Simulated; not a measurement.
# TiS2: the cost of one run

Computed with an electronic-structure code (DFT r2SCAN, scalar-relativistic, plane waves, PAW, unless a step's input says otherwise).

6 further runs of the same task are left out: 1 that didn't finish, 5 set aside as unsound or not needed.

## (1) Starting point

It takes space group P-3m1 (No. 164, trigonal). The conventional cell has a = 3.673 Å, b = 3.673 Å, c = 6.275 Å, α = 90.00°, β = 90.00°, γ = 120.00°. Sn (site symmetry -3m) has 6 S at 2.58 Å as nearest neighbours. S (site symmetry 3m) is surrounded by 3 Sn at 2.58 Å.

Coordinates:

```cif
data_structure
_symmetry_space_group_name_H-M 'P 1'
_symmetry_Int_Tables_number 1
_cell_length_a 3.6734
_cell_length_b 3.6734
_cell_length_c 6.2753
_cell_angle_alpha 90.000
_cell_angle_beta 90.000
_cell_angle_gamma 120.000
_cell_volume 73.33
loop_
_atom_site_label
_atom_site_type_symbol
_atom_site_fract_x
_atom_site_fract_y
_atom_site_fract_z
_atom_site_occupancy
Sn1 Sn 0.00000 0.00000 0.00000 1
S1 S 0.33333 0.66667 0.23297 1
S2 S 0.66667 0.33333 0.76703 1
```

It goes back to an entry of the Materials Project.

It is the result of an earlier relaxation at this level (volume 24.44 Å³/atom; gap on the mesh: 1.90 eV).

## (2) The substitution Sn → Ti

TiS2 starts from the relaxed positions of SnS2, with all lengths scaled by 1.039, a guess from tabulated radii. Atoms that may carry a moment start with parallel spins.

## (3) A first look at the start (TiS2)

The input, input.yaml:

```yaml
crystal:
  lattice:
    - [3.8182458787, 0.0, 0.0]
    - [-1.9091229394, 3.3066979289, 0.0]
    - [0.0, 0.0, 6.52270482]
  atoms:
    - { symbol: Ti, position: [0.0, 0.0, 0.0], spin: 1.0 }
    - { symbol: S, position: [0.3333333333, 0.6666666667, 0.2329656583] }
    - { symbol: S, position: [0.6666666667, 0.3333333333, 0.7670343417] }
basis:
  ecutwfc: 500
kpoints:
  mp_grid: { grid: [6, 6, 4] }
hamiltonian:
  xc: r2scan
scf:
  occupations: { method: gaussian, width: 0.1 }
  lower_state_search: "off"
output:
  forces: true
  stress: true
  eigenvalues: true
  populations: true
magnetization:
  spin_polarized: true
```

Run with:

```bash
> dft run input.yaml --threads 1 --pin off --max-ram 2560MiB --backend cpu --events-out ev --progress --plain --runs-dir out
```

**Question.** How long does this run take on 1 thread of Intel Xeon at 2.70GHz, shared host, and how much memory does it need?

About 22 s, with a peak of 0.6 GiB.
